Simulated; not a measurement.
## BaSi (CrB-type structure)

The computed numbers are results of PBE, scalar-relativistic (no spin polarisation) in a plane-wave PAW code at 420 eV, 6×3×6 k-mesh, Gaussian smearing of 0.05 eV; PAW files: the program's generated set soft_2.

```xyz
8
Lattice="2.5196 -6.0509 0.0000 5.0391 12.1018 0.0000 0.0000 0.0000 4.1416" Properties=species:S:1:pos:R:3 pbc="T T T"
Ba    2.5196   -4.3683    1.0354
Ba    2.5196    4.3683    3.1062
Si    2.5196   -0.7008    1.0354
Si    2.5196    0.7008    3.1062
Ba    5.0391    1.6826    1.0354
Ba    5.0391   10.4192    3.1062
Si    5.0391    5.3501    1.0354
Si    5.0391    6.7517    3.1062
```

The compound is reported in the structure type of the start.

The cell above (space group Cmcm at a tolerance of 0.05 Å) comes from a relaxation within its symmetry on a finer mesh. All atoms were then moved at random (spread 0.05 Å) and the cell was relaxed without symmetry.

Question: Does the structure survive?

Answer: It returns: the energy ends within 0.1 meV/atom of the undisturbed cell and space group Cmcm is found again (tolerance 0.05 Å). The test covers only distortions that fit this cell.

Scalar-relativistic only: spin–orbit splittings of the heavy atoms' levels are missing. The k-mesh is coarse, so small energy differences aren't converged.

Wall times with 8 atoms in the input, where recorded: PBE single point, 9.4 s; PBE cell relaxation, 1.7 min. They ran on 2 threads of Arm Neoverse V2. Launch command: `dft run input.yaml --threads 2 --pin off --max-ram 2662MiB --backend cpu --events-out ev --progress --plain --runs-dir out`. Each time covers all that its run computed. The hosts were shared, and the program was a development build.
